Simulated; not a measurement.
A sheet of Ta2C under strain

A free-standing layer, 3 atoms in a cell of 3.067 × 3.067 Å at 120° (M2X type), 2.44 Å between its outer nuclei, built from a prototype, its stability not tested in these runs. The program: PBE+D3(BJ), PAW, 420 eV, 15×15×1 mesh. It is strained by x per cent equally along both axes, atoms relaxed; y is the tensile stress along x per length. The small cell can't ripple, as a free sheet would under compression.

| x (%) | y (N/m) | vacuum level over E_F (eV) |
| --- | --- | --- |
| -4.0 | -14.82 | 4.90 |
| -2.0 | -6.92 | 4.81 |
| 0.0 | 0.00 | 4.78 |
| 2.0 | 5.61 | 4.77 |
| 4.0 | ? | ? |
| 7.0 | 12.37 | 4.93 |

Task: Fit y = c1 x + c2 x² to the other rows, give the stiffness, and predict the missing row.

Result: Least squares on the rows shown. y = 3.023 x − 0.1784 x². The stiffness C11 + C12 is 100 c1 = 302 N/m. With a term in x³ added, the coefficient of x becomes 3.152, 4 % more, which shows how far this figure hangs on the form. At x = 4.0 the fit asked for gives 9.24 N/m. The run gave 9.72 N/m, so the fit is 0.48 N/m too low, 1.8 % of the span of the series, against an rms of 0.17 N/m on the fitted rows. With a term in x³ added, a fit to the same known rows predicts 9.70 N/m, so most of the miss is curvature that the known rows already hold.

In the withheld run the vacuum level lies 4.77 eV over E_F. Spin–orbit coupling is left out, which can shift energies with elements as heavy as these.

Wall-clock times with 3 atoms in the input, where recorded: PBE+D3(BJ) relaxation (5 runs), 35 to 48 s each on one thread (processor not recorded); PBE+D3(BJ) cell relaxation, 3.2 min on one thread of Intel Xeon at 2.5 GHz (Skylake/Cascade Lake). The times give a sense of scale, and aren't a controlled comparison. Some hosts were shared with other jobs. The program was a development build.
